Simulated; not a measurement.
**Formation energy of BaSbPt**

```xyz
3
Lattice="4.6042 0.0000 0.0000 -2.3021 3.9874 0.0000 0.0000 0.0000 4.9425" Properties=species:S:1:pos:R:3 pbc="T T T"
Ba    0.0000    0.0000    0.0000
Sb    2.3021    1.3291    2.4713
Pt    0.0000    2.6582    2.4713
```

The cell comes from a relaxation on PAW files under the same functional, begun from a database entry that needn't be the ground state.

All numbers are PBE results (scalar-relativistic) from the program, with a Γ-centred 9×9×7 k mesh, Fermi–Dirac smearing of 0.05 eV, no spin polarisation. Methods: LAPW: all electrons, basis error target 0.5 meV/atom; PAW: frozen-core files, cutoff 420 eV.

The elements are taken as Ba bcc, Pt fcc, Sb A7, each relaxed on PAW files under the same functional and computed by the same method as the compound; zero-point and thermal terms are left out.

Spin–orbit coupling is left out, which matters for the heavy atoms.

What is the formation energy by LAPW, and how far do the other methods lie from it?

-0.948 eV/atom; PAW -0.7 meV/atom. The compound is bound against these elements; other compounds of the system weren't compared.

Give the LAPW value for one formula unit in kJ/mol.

-0.948 eV/atom × 3 atoms × 96.485 kJ/(mol·eV) = -274.4 kJ/mol, at zero temperature and without zero-point motion.

Run times: of two timed runs behind this (inputs of 3 atoms), the shorter took 16 s of wall time and the longer 2.7 min, on one thread of Arm Neoverse V2. Launch command: `dft run input.yaml --threads 1 --pin off --max-ram 3072MiB --backend cpu --events-out ev --progress --plain --runs-dir out`. The hosts were shared with other jobs. The program was a development build.
